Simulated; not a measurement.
**Run, TlBiF$_{6}$**

Input file of the program:

```yaml
crystal:
  lattice:
    - [3.83775, 2.215722, 2.669486]
    - [-3.83775, 2.215722, 2.669486]
    - [0.0, -4.431454, 2.669486]
  atoms:
    - { symbol: Tl, position: [0.5, 0.5, 0.5] }
    - { symbol: F, position: [0.716, 0.789, 0.103] }
    - { symbol: F, position: [0.103, 0.716, 0.789] }
    - { symbol: F, position: [0.789, 0.103, 0.716] }
    - { symbol: F, position: [0.284, 0.211, 0.897] }
    - { symbol: F, position: [0.897, 0.284, 0.211] }
    - { symbol: F, position: [0.211, 0.897, 0.284] }
    - { symbol: Bi, position: [0.0, 0.0, 0.0] }
  symmetry: { tolerance: 0.0003 }
kpoints:
  mp_grid: { grid: [4, 4, 4], shift: [0, 0, 0] }
  band_path:
    path:
      - [0.0, 0.0, 0.0]
      - [0.5, 0.0, 0.0]
      - [0.5, -0.5, 0.5]
      - [0.40858683, -0.59141317, 0.40858683]
    npoints: 17
magnetization:
  noncollinear: true
  spin_orbit: true
scf:
  occupations: { method: cold, width: 0.018 }
  lower_state_search: "off"
  max_iter: 200
hamiltonian:
  pseudopotentials: { kind: paw_fr }
  xc: pbe
basis:
  ecutwfc: 420
  fft_grid_basis: typed
output:
  forces: true
  stress: true
  eigenvalues: true
  bader: true
  populations: true
  elf: true
  write_potential: true
  volumetric_format: npy
  dos:
    e_range: [-12, 8]
    de: 0.05
    projected: { site_lists: { Bi: [Bi], F: [F], Tl: [Tl] } }
    method: { smearing: { sigma: 0.1, scheme: gaussian } }
checkpoint:
  read: saved_state
```

The run starts from an earlier solution of this cell. The state carries no moments; the state need not be the lowest.

Parts of the output:

```
SCF iter   1: F=—  Δρ=1.32e-2  dr2=1.36e-2  dr2_m=0.00e0 (ungated)  |M|=0.00e0 ∫|m|=0.00e0 μB
SCF iter   2: F=—  S|Δr|=    0.00e0  Δρ=9.27e-3  dr2=6.69e-3  dr2_m=0.00e0 (ungated)  |M|=0.00e0 ∫|m|=0.00e0 μB
SCF iter   3: F=—  S|Δr|=    0.00e0  Δρ=6.35e-4  dr2=2.43e-4  dr2_m=0.00e0 (ungated)  |M|=0.00e0 ∫|m|=0.00e0 μB
SCF iter   4: F=—  S|Δr|=    0.00e0  Δρ=1.80e-4  dr2=1.26e-5  dr2_m=0.00e0 (ungated)  |M|=0.00e0 ∫|m|=0.00e0 μB
SCF iter   5: F=—  S|Δr|=    0.00e0  Δρ=4.11e-5  dr2=9.86e-7  dr2_m=0.00e0 (ungated)  |M|=0.00e0 ∫|m|=0.00e0 μB
SCF iter   6: F=—  S|Δr|=    0.00e0  Δρ=1.11e-5  dr2=1.91e-7  dr2_m=0.00e0 (ungated)  |M|=0.00e0 ∫|m|=0.00e0 μB
SCF iter   7: F=-28765.1847 eV  S|Δr|=    0.00e0  Δρ=4.29e-6  dr2=3.38e-8  dr2_m=0.00e0 (ungated)  |M|=0.00e0 ∫|m|=0.00e0 μB
Magnetization: |M| = 0.0000 μB,  M = (+0.0000, +0.0000, +0.0000) μB
Absolute magnetization: 0.0000 μB (∫|m|)
  site 0: m = (+0.0000, +0.0000, +0.0000) μB, |m| = 0.0000 μB  (R = 1.20 Å)
  site 1: m = (+0.0000, +0.0000, +0.0000) μB, |m| = 0.0000 μB  (R = 0.78 Å)
  site 2: m = (+0.0000, +0.0000, +0.0000) μB, |m| = 0.0000 μB  (R = 0.78 Å)
  site 3: m = (+0.0000, +0.0000, +0.0000) μB, |m| = 0.0000 μB  (R = 0.78 Å)
  site 4: m = (+0.0000, +0.0000, +0.0000) μB, |m| = 0.0000 μB  (R = 0.78 Å)
  site 5: m = (+0.0000, +0.0000, +0.0000) μB, |m| = 0.0000 μB  (R = 0.78 Å)
  site 6: m = (+0.0000, +0.0000, +0.0000) μB, |m| = 0.0000 μB  (R = 0.78 Å)
  site 7: m = (+0.0000, +0.0000, +0.0000) μB, |m| = 0.0000 μB  (R = 0.78 Å)
Free energy (F): -28765.1847 eV
Harris-Foulkes:  -28765.1847 eV  (|F-HF|=1.67e-8)
Internal energy: -28765.1847 eV  (E = F + TS)
E sigma→0 (E₀):  -28765.1847 eV
Fermi energy:    4.2303 eV
--- Per-component energies (eV) ---
  E_band       = -480.5809
  E_kinetic    = 1882.3875
  E_local      = -7178.8064  (includes V_loc(G=0)·N_el)
  E_nonlocal   = 1338.4700
  E_hartree    = 2670.4849
  E_xc         = -855.4136
  E_vxc        = -893.5722  (∫ρ·V_xc dr)
  E_paw        = -22121.4674  (= ΣΔE_a)
  E_vpaw       = -970.0259  (= ΣTr[D̂ρ^β])
  E_aug_tail   = 0.0113  (compensation charges beyond the density's cutoff)
  E_ewald      = -4500.8510
  E_smearing   =  0.0000  (= −TS)
--- Forces (eV/Å), atoms counted from 1 ---
  atom   1  Tl     0.0000     0.0000     0.0000
  atom   2  F     -0.5426    -2.8824    -2.3723
  atom   3  F      2.7675     0.9713    -2.3723
  atom   4  F     -2.2249     1.9111    -2.3723
  atom   5  F      0.5426     2.8824     2.3723
  atom   6  F     -2.7675    -0.9713     2.3723
  atom   7  F      2.2249    -1.9111     2.3723
  atom   8  Bi     0.0000     0.0000     0.0000
--- Stress (GPa, compression-positive) ---
       18.0050       0.0000       0.0000
        0.0000      18.0050       0.0000
        0.0000       0.0000      18.6047
  P = ⅓ Tr σ = 18.2049 GPa (182.049 kbar)
--- Löwdin populations: 8 sites ---
  site symbol       q [e]
     0     Tl     12.3742
     1      F      7.4808
     2      F      7.4808
     3      F      7.4808
     4      F      7.4808
     5      F      7.4808
     6      F      7.4808
     7     Bi     12.4743
  spilling = 0.0038 (of n_electrons = 70.0000)
--- Bader charges: 8 sites ---
  site symbol  charge [e]  shift [e]  m_x [muB]  m_y [muB]  m_z [muB]
     0     Tl      0.9442     0.0000     0.0000     0.0000     0.0000
     1      F     -0.6654     0.0038     0.0000     0.0000     0.0000
     2      F     -0.6654     0.0038     0.0000     0.0000     0.0000
     3      F     -0.6654     0.0038     0.0000     0.0000     0.0000
     4      F     -0.6654     0.0038     0.0000     0.0000     0.0000
     5      F     -0.6654     0.0038     0.0000     0.0000     0.0000
     6      F     -0.6654     0.0038     0.0000     0.0000     0.0000
     7     Bi      3.0481     0.0228     0.0000     0.0000     0.0000
```

Origin: a known structure type with other elements, at an estimated volume, so it need not be a known compound. Caveats: atoms or cell far from equilibrium.

Timing: the run behind this (8 atoms in its input) took 58 s of wall time on 4 threads (processor not recorded). The program was a development build.
